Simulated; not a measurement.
All numbers below come from DFT PBE, scalar-relativistic, plane waves, PAW. All cells share a 420 eV cutoff and Γ-centred k meshes spaced about 0.3 Å⁻¹ or finer (0.25 for metals, 2π included). No spin polarisation in the final relaxations.

These are static total energies at zero pressure. All come from trial cells, and lower structures may exist.

Problem. Order these relaxed structures of AsSe3 by energy, lowest first, with the energy over the lowest of them.
A.

```
As Se
1.0
     1.89685    1.09515   16.44559
    -1.89685    1.09515   16.44559
     0.00000   -2.19029   16.44559
As Se
2 6
Cartesian
  0.0000 0.0000 18.2220
  0.0000 0.0000 31.1148
  0.0000 0.0000 36.1347
  0.0000 0.0000 6.6726
  0.0000 0.0000 13.2020
  0.0000 0.0000 42.6642
  0.0000 0.0000 0.0000
  0.0000 0.0000 24.6684
```

B.

```
As Se
1.0
     5.89100    0.00000    0.00000
     0.00000    3.88803    0.00000
    -1.23886    0.00000   10.87430
As Se
2 6
Direct
  0.66387 0.25000 0.62184
  0.33613 0.75000 0.37816
  0.57179 0.75000 0.78553
  0.92693 0.75000 0.91606
  0.73609 0.75000 0.44956
  0.42821 0.25000 0.21447
  0.07307 0.25000 0.08394
  0.26391 0.25000 0.55044
```

C.

```
As Se
1.0
     7.25823    0.00000    0.00000
    -3.62911    6.28581    0.00000
     0.00000    0.00000    5.13426
As Se
2 6
Cartesian
  3.6291 2.0953 2.5671
  0.0000 4.1905 2.5671
  2.2036 3.8168 0.8939
  -2.2036 3.8168 4.2404
  4.4072 0.0000 4.2404
  1.4255 2.4690 4.2404
  -1.4255 2.4690 0.8939
  2.8510 0.0000 0.8939
```

D.

```
As Se
1.0
     8.04687    0.00000    0.00000
    -4.02344    6.96880    0.00000
     0.00000    0.00000    4.46602
As Se
2 6
Direct
  0.33333 0.66667 0.60039
  0.66667 0.33333 0.39961
  0.40305 0.35705 0.14019
  0.59695 0.64295 0.85981
  0.35705 0.95400 0.85981
  0.64295 0.04600 0.14019
  0.04600 0.40305 0.85981
  0.95400 0.59695 0.14019
```

Solution. A (0 meV/atom), B (55 meV/atom), D (75 meV/atom), C (121 meV/atom). Forms: A R-3m; B P2_1/m; D P-3; C P-31m. Counting Se atoms around As (those within 1.25 times the shortest such distance or 1.15 times the sum of covalent radii; a plus sign parts nearer from farther groups): A has As 6; B has As 1+4; D has As 3; C has As 6. B holds Se–Se pairs (shortest 2.40 Å); D holds Se–Se pairs (shortest 2.39 Å); C holds Se–Se pairs (shortest 2.37 Å) (bonds between like non-metal atoms; other contacts aren't counted).

No dispersion correction is applied, so the spacing and binding between layers, chains or molecules are poorly described (R-3m, P2_1/m, P-3), and this can change margins and order among such cells. With atoms moved at random, P-3 came back. Without a clear test, and held by symmetry: R-3m, P2_1/m and P-31m. Some candidate types were left out of the draw beforehand, so a known form may be missing.

Timing: 8 of the runs behind this (PBE cell relaxation; inputs of 8 atoms) took 77 s to 14 min of wall time each (median 2.9 min), on one thread of Intel Xeon Platinum 8375C (Ice Lake). Launch command: `dft run input.yaml --threads 1 --pin off --max-ram 2560MiB --backend cpu --events-out ev --progress --plain --runs-dir out`. The hosts were shared, and the program was a development build.
